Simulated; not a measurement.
## How an unstable AsO3 structure lowers its energy

The calculation used an electronic-structure code, DFT PBE, scalar-relativistic, plane waves, PAW. Settings: cutoff 420 eV, Γ-centred meshes no coarser than 0.19 Å⁻¹ for metals and 0.3 Å⁻¹ for insulators (2π included), Gaussian smearing.

The start was the anti-Li3N type (P6/mmm, No. 191), relaxed within its symmetry. A cell of 8 atoms (2 times the primitive one) was then disturbed at random, relaxed without symmetry and relaxed once more on a fine mesh. The k mesh leaves about 4 meV/atom of noise in metals. Weakly bound directions are ill-defined at this level, which has no dispersion term.

Before:

```
As O
1.0
     3.65319    0.00000    0.00000
    -1.82660    3.16376    0.00000
     0.00000    0.00000    3.54797
As O
1 3
Direct
  0.00000 0.00000 0.00000
  0.00000 0.00000 0.50000
  0.33333 0.66667 0.00000
  0.66667 0.33333 0.00000
```

After:

Space group Cm (No. 8). a = 10.080 Å, b = 3.635 Å, c = 3.000 Å, α = 90.00°, β = 92.31°, γ = 90.00°
```
atom site symmetry x y z
  As    2a m  0.1077  0.0000  0.0067
   O    2a m  0.0050  0.0000  0.4973
   O    2a m  0.2690  0.0000  0.8860
   O    2a m  0.1184  0.5000  0.1100
```

Problem. Is this a distortion of the same structure or a reconstruction, and what lowers the energy?

Solution. A reconstruction, from P6/mmm (No. 191) to Cm (No. 8). Each As has on average 5 O contacts in place of 8, shorter on average (2.03 → 1.80 Å).

Problem. What does it gain?

Solution. 468 meV/atom, with the volume going from 10.25 to 13.73 Å³/atom. Against the elements the energy goes from 0.06 to -0.41 eV/atom.

Cost: 4 runs of about 20 core-minutes in all, on Intel Xeon 6975P-C (Granite Rapids) (shared hosts).